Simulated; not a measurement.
# SnO2: a single-point run

Aim: a sound single-point run of SnO2. The structure is shown as the input types it. The cell is built on a prototype (fluorite) and needn't be the phase found in nature.

Method: density functional or hybrid calculation with the settings of its input, plane waves (as first typed).

3 further runs of the same task are left out: 3 that didn't finish.

## Step 1: The starting structure

Symmetry: Fm-3m, No. 225, cubic system. Conventional cell: a = 5.067 Å, b = 5.067 Å, c = 5.067 Å, α = 90.00°, β = 90.00°, γ = 90.00°. Sn (site symmetry m-3m) has 8 O at 2.19 Å as nearest neighbours. O (site symmetry -43m) has 4 Sn at 2.19 Å as nearest neighbours.

Structure file:

```cif
data_structure
_symmetry_space_group_name_H-M 'P 1'
_symmetry_Int_Tables_number 1
_cell_length_a 3.5829
_cell_length_b 3.5829
_cell_length_c 3.5829
_cell_angle_alpha 60.000
_cell_angle_beta 60.000
_cell_angle_gamma 60.000
_cell_volume 32.52
loop_
_atom_site_label
_atom_site_type_symbol
_atom_site_fract_x
_atom_site_fract_y
_atom_site_fract_z
_atom_site_occupancy
Sn1 Sn 0.00000 0.00000 0.00000 1
O1 O 0.25000 0.25000 0.25000 1
O2 O 0.75000 0.75000 0.75000 1
```

## Step 2: Input and run

File input.yaml:

```yaml
crystal:
  lattice:
    - [0.0, 2.5334669704, 2.5334669704]
    - [2.5334669704, 0.0, 2.5334669704]
    - [2.5334669704, 2.5334669704, 0.0]
  atoms:
    - { symbol: Sn, position: [0.0, 0.0, 0.0] }
    - { symbol: O, position: [0.25, 0.25, 0.25] }
    - { symbol: O, position: [0.75, 0.75, 0.75] }
kpoints:
  mp_grid: { grid: [1, 1, 1] }
hamiltonian:
  xc: pbe
scf:
  occupations: { method: fixed }
  n_extra_bands: 4
output:
  forces: true
  stress: true
  eigenvalues: true
```

Started as:

```console
$ dft run input.yaml --threads 4 --pin off --max-ram 3686MiB --backend cpu --events-out ev --progress --plain --runs-dir out
```

**Question.** How will this run end, and is anything wrong with its input?

The program finished normally. It gives a pressure of 25 GPa, which is large; a structure far from rest gives such values too, whatever the setting.

The suspect setting: kpoints.mp_grid.grid is [1, 1, 1]. One k-point can't sample the Brillouin zone of so small a cell.

Run again and compare: set kpoints.mp_grid.grid to [6, 6, 6].

Run times: of two timed runs behind this (inputs of 3 atoms), the shorter needed 0.24 s of wall time and the longer 0.31 s, on 4 threads of Arm Neoverse V1. Among them: PBE single point, 0.31 s. The hosts were shared, so the times are rough. The program was a development build.
